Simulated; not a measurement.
# What a trial cell of CuSb2 relaxes into

Method: DFT PBE, scalar-relativistic, plane waves, PAW. Cutoff 420 eV, Γ-centred k mesh, Gaussian smearing, no spin polarisation in the final step.

The start puts CuSb2 on the fluorite structure type (Fm-3m, No. 225), with Cu in place of Ca, Sb in place of F, at a guessed volume.

```
Cu Sb
1.0
     0.00000    3.22473    3.22473
     3.22473    0.00000    3.22473
     3.22473    3.22473    0.00000
Cu Sb
1 2
Direct
  0.00000 0.00000 0.00000
  0.25000 0.25000 0.25000
  0.75000 0.75000 0.75000
```

Steps on the 6×6×6 mesh (3 atoms). 5 of 5 steps are shown, and the free energy counts from the last. Trial steps that were taken back and renewals of the plane-wave basis can be among the rows.

```csv
step,ΔF (meV/atom),V (Å³/atom),P (GPa)
1,28.0,22.36,5.79
2,20.0,25.58,-3.71
3,0.8,24.22,-0.54
4,0.4,24.00,0.06
5,0.0,24.00,0.05
```

A final relaxation ran on a 12×12×12 mesh. The relaxed crystal, Fm-3m (No. 225):

```cif
data_structure
_symmetry_space_group_name_H-M 'Fm-3m'
_symmetry_Int_Tables_number 225
_cell_length_a 6.6071
_cell_length_b 6.6071
_cell_length_c 6.6071
_cell_angle_alpha 90.000
_cell_angle_beta 90.000
_cell_angle_gamma 90.000
_cell_volume 288.42
loop_
_atom_site_label
_atom_site_type_symbol
_atom_site_symmetry_multiplicity
_atom_site_Wyckoff_symbol
_atom_site_fract_x
_atom_site_fract_y
_atom_site_fract_z
_atom_site_occupancy
Cu1 Cu 4 a 0.00000 0.00000 0.00000 1
Sb1 Sb 8 c 0.25000 0.75000 0.75000 1
```

```json
{"Volume per atom": "24.04 Å³", "Density": "7.07 g/cm³", "Energy over the elements": "0.13 eV/atom", "Gap on the 12×12×12 mesh": "0 eV (a metal)"}
```

The zero of energy is the elements' standard structures at the same level; no fitted shifts are applied.

The final run used a 12×12×12 mesh on its 3-atom cell and 0.10 eV smearing. The k mesh leaves about 4 meV/atom of noise in metals. Spin–orbit coupling is left out.

A later test with randomly moved atoms came back to it.

Cost: 5 runs of about 4.5 core-minutes in all, on Intel Xeon 6975P-C (Granite Rapids) (shared hosts).